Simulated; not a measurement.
The cell below belongs to a search over invented structures; it isn't taken from experiment.

Input and command of a plane-wave DFT calculation:

```yaml
crystal:
  lattice:
    - [4.67583157, 0.0, 0.0]
    - [0.0, 4.74354036, 0.0]
    - [0.0, 0.0, 8.17764883]
  atoms:
    - { symbol: Ba, position: [0.0, 0.5, 0.0034513] }
    - { symbol: Ba, position: [0.5, 0.5, 0.49502575] }
    - { symbol: Bi, position: [0.5, 0.0, 0.81419683] }
    - { symbol: Bi, position: [0.5, 0.0, 0.15643397] }
    - { symbol: Bi, position: [0.0, 0.0, 0.35889214] }
basis:
  ecutwfc: 420
kpoints:
  mp_grid: { grid: [4, 4, 2] }
hamiltonian:
  xc: pbe
scf:
  occupations: { method: gaussian, width: 0.2 }
  lower_state_search: "off"
output:
  forces: true
  stress: true
  eigenvalues: true
relax:
  adjacent_minimum: "off"
  f_tol: 0.08
  max_steps: 16
  cell: { stress_tol: 0.8 }
```

```bash
dft run input.yaml --threads 1 --pin off --max-ram 2560MiB --backend cpu --events-out ev --progress --plain --runs-dir out
```

Processor: Intel(R) Xeon(R) Processor @ 2.70GHz, 1 thread, on a host shared with other jobs.

Question: Estimate time, memory and problem size.

Answer: About 2.3 min, peak memory 0.48 GiB. It solves 39 bands at 18 k points (after reduction by symmetry) with about 3927 plane waves (on the last cell), in 74 SCF iterations over 10 ionic steps.
